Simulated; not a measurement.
# FeCl2, 3 atoms: phonons on CPU cores

Aim: the phonons of FeCl2 in a cell of 3 atoms at the typed geometry, and what it costs in time.

Program: development build. Level of theory: DFT, PBE+U, PAW, task phonons. These are calculated values, not measurements.

### Step 1. Starting point

Symmetry: P-3m1, No. 164, trigonal system. The conventional cell has a = 3.600 Å, b = 3.600 Å, c = 5.850 Å, α = 90.00°, β = 90.00°, γ = 120.00°. Around Fe (site symmetry -3m) lie 6 Cl at 2.54 Å. Around Cl (site symmetry 3m) lie 3 Fe at 2.54 Å.

As a file:

```xyz
3
Lattice="3.6000 0.0000 0.0000 -1.8000 3.1177 0.0000 0.0000 0.0000 5.8500" Properties=species:S:1:pos:R:3 pbc="T T T"
Fe    0.0000    0.0000    0.0000
Cl    0.0000    2.0785    1.4625
Cl    1.8000    1.0392    4.3875
```

### Step 2. The calculation

File input.yaml:

```yaml
crystal:
  lattice: [[3.6,0,0],[-1.8,3.1176915,0],[0,0,5.85]]
  atoms:
    - { symbol: Fe, position: [0, 0, 0], spin: 4.0 }
    - { symbol: Cl, position: [0.333333333, 0.666666667, 0.25], spin: 0 }
    - { symbol: Cl, position: [0.666666667, 0.333333333, 0.75], spin: 0 }
kpoints: { mp_grid: { grid: [5, 5, 3] } }
hamiltonian: { xc: pbe, pseudopotentials: { kind: paw, source: dft }, hubbard: [{ species: Fe, l: d, u_eff: 4.0 }] }
magnetization: { spin_polarized: true }
scf: { lower_state_search: "off", occupations: { method: fermi_dirac, width: 0.05 eV } }
phonons: { method: dfpt }
```

Command:

```
$ dft run input.yaml --threads 11 --backend cpu --progress --events-out ev
```

The file ev holds the program's event stream: a line an event, wall_s in seconds from launch. Shown abridged and rounded, without the events on hardware, phases and memory, routine notices, empty fields, tables of k points and occupations, and bookkeeping fields. The stream was stored slimmed: long arrays are kept only as their count, sum of squares and largest size, and of events that repeat many times not all were kept.

ev, cut to the lines that bear on the results:

```text
{"event":"step_started","wall_s":0.055,"data":{"kind":"phonons"}}
{"event":"scf_started","wall_s":0.127,"data":{"index":0,"role":"production"}}
[...]
{"event":"phonons/perturbation","wall_s":3.704,"data":{"perturbation":1,"n_perturbations":4,"site":0,"alpha":1}}
{"event":"phonons/perturbation","wall_s":12.022,"data":{"perturbation":2,"n_perturbations":4,"site":0,"alpha":2}}
{"event":"phonons/perturbation","wall_s":20.802,"data":{"perturbation":3,"n_perturbations":4,"site":1,"alpha":1}}
{"event":"phonons/perturbation","wall_s":31.901,"data":{"perturbation":4,"n_perturbations":4,"site":1,"alpha":2}}
[...]
{"event":"finished","wall_s":41.800,"data":{"n_iterations":18,"converged":true,"free_energy_ev":-6642.029076,"memory":{"peak_rss_gib":1.042664}}}
{"event":"step_finished","wall_s":41.811,"data":{"kind":"phonons"}}
```

Wall time 42 s (11 threads of Arm Neoverse V2 (Grace), shared host); peak memory 1 GiB. 

### Step 3. What the events give

Residual in the first SCF:

(pass, log10 dr2): (1, 2.2), (2, 1.0), (4, -0.2), (5, -0.4), (6, -1.1), (8, -1.9), (9, -3.4), (10, -4.1), (11, -5.2), (13, -7.1), (14, -8.0), (15, -8.7), (17, -10.0), (18, -11.3)

Where the time went, from the events:

```csv
stage,seconds,share (%)
start-up,0.13,0
first SCF,2.7,6
all after it,39,93
```

The modes, cm⁻¹, imaginary ones as negative numbers:

- q = (0.000, 0.000, 0.000): 0, 0, 0, 123, 123, 148, 148, 231, 241

### Step 4. Results

```
                                   quantity                                                      value
             time per pass of the first SCF                                                     0.15 s
electrons solved for (cell of the last SCF)                                                         30
                          SCF passes in all                                                         18
           total and absolute magnetisation                                              4.00, 4.01 μB
                               site moments                                      Fe +3.61, Cl +0.11 μB
                     highest frequency at Γ                                                   241 cm⁻¹
           imaginary modes (beyond 5i cm⁻¹)                                                          0
                                  wall time  42 s (11 threads of Arm Neoverse V2 (Grace), shared host)
```

What this shows: Of the time up to the last event, 93 % went to the work after the first SCF. The moments add up almost wholly; this is the state that this run reached, and no search of other orders stands behind it. With one magnetic atom in the cell no antiparallel order can form. All modes at Γ, the wave vector listed, are real, the highest at 241 cm⁻¹.
